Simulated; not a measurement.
**Relaxing KCl3**

All numbers below come from an electronic-structure code, DFT PBE, scalar-relativistic, plane waves, PAW. Cutoff 420 eV, Γ-centred k mesh, Gaussian smearing, no spin polarisation in the final step.

A relaxed cell is given with its space group left out.

```
CELL_PARAMETERS angstrom
6.06209 0.00000 0.00000
-3.03104 5.24992 0.00000
0.00000 0.00000 7.25368
ATOMIC_POSITIONS crystal
K 0.33333 0.66667 0.25000
K 0.66667 0.33333 0.75000
Cl 0.83220 0.16780 0.25000
Cl 0.66440 0.83220 0.75000
Cl 0.83220 0.66440 0.25000
Cl 0.16780 0.83220 0.75000
Cl 0.33560 0.16780 0.25000
Cl 0.16780 0.33560 0.75000
```

Energies over the elements count from the elements' standard structures at the same level (Cl₂ as a molecule), with no empirical corrections.

(1) What space group does it have?

(2) How far does it lie from the elements in energy?

(3) Is it a metal?

Results:

(1) P6_3/mmc (No. 194). Conventional cell: a = 6.062 Å, c = 7.254 Å. Around K lie 6 Cl at 3.03 Å; Cl is coordinated by 4 Cl at 3.01–3.05 Å and 2 K at 3.03 Å.

(2) -0.68 eV/atom.

(3) Yes, bands cross the Fermi level on the 6×6×6 mesh.

The final run used a 6×6×6 mesh on its 8-atom cell and 0.10 eV smearing. For metals, differences of a few meV/atom aren't resolved. The cell came from a trial start, so KCl3 may not exist in this structure.

Cost: 3 runs of about 2.5 core-minutes in all, on Intel Xeon Platinum 8488C (Sapphire Rapids) (shared hosts).